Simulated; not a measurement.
All numbers below come from DFT PBE, scalar-relativistic, plane waves, PAW. Settings: cutoff 420 eV, Γ-centred meshes spaced at most about 0.3 Å⁻¹ (2π included), Gaussian smearing. No spin polarisation in the final relaxations.

Temperature and zero-point effects are left out.

Compare these two cells of Cd₄Te₃Se, each relaxed at this level.

A.

```
CELL_PARAMETERS angstrom
6.51514 0.00000 0.00000
0.00000 6.51514 0.00000
0.00000 0.00000 6.51514
ATOMIC_POSITIONS crystal
Cd 0.25871 0.74129 0.25871
Cd 0.25871 0.25871 0.74129
Cd 0.74129 0.74129 0.74129
Cd 0.74129 0.25871 0.25871
Te 0.50000 0.00000 0.00000
Te 0.00000 0.00000 0.50000
Te 0.00000 0.50000 0.00000
Se 0.50000 0.50000 0.50000
```

B.

```
CELL_PARAMETERS angstrom
4.60455 0.00000 0.00000
-2.30228 3.98766 0.00000
0.00000 0.00000 15.07150
ATOMIC_POSITIONS crystal
Cd 0.66667 0.33333 0.23933
Cd 0.66667 0.33333 0.75405
Cd 0.33333 0.66667 0.49691
Cd 0.33333 0.66667 0.01109
Te 0.66667 0.33333 0.42998
Te 0.66667 0.33333 0.94400
Te 0.33333 0.66667 0.68695
Se 0.33333 0.66667 0.18942
```

**Question.** Which would you expect to be lower, and how large is the difference?

**Answer.** A is lower, by 5 meV/atom. A has Te and Se ordered on zinc blende sites, space group P-43m (No. 215), 34.6 Å³/atom and a gap of 0.48 eV on its mesh; B has Te and Se ordered on wurtzite sites, space group P3m1 (No. 156), 34.6 Å³/atom and a gap of 0.32 eV. Counting Se or Te atoms around Cd (for each partner element, those within 1.25 times its shortest distance or 1.15 times the sum of covalent radii, where it is the nearest in units of that sum or under 1.3), A and B both have Cd 4. Both come from invented guesses.

These runs have no spin–orbit coupling, which can matter for Te. Kohn–Sham gaps at this level usually fall short of measured ones. The missing spin–orbit coupling can work the other way here. Cells relaxed within their symmetry can be saddle points.

Time and hardware: of two of the runs behind this (PBE cell relaxation; inputs of 8 atoms), the shorter needed 1.8 min of wall time and the longer 8.1 min, on one thread of Intel Xeon Platinum 8488C (Sapphire Rapids). Launch command: `dft run input.yaml --threads 1 --pin off --max-ram 2560MiB --backend cpu --events-out ev --progress --plain --runs-dir out`. The hosts were shared, so the times are rough. The program was a development build.
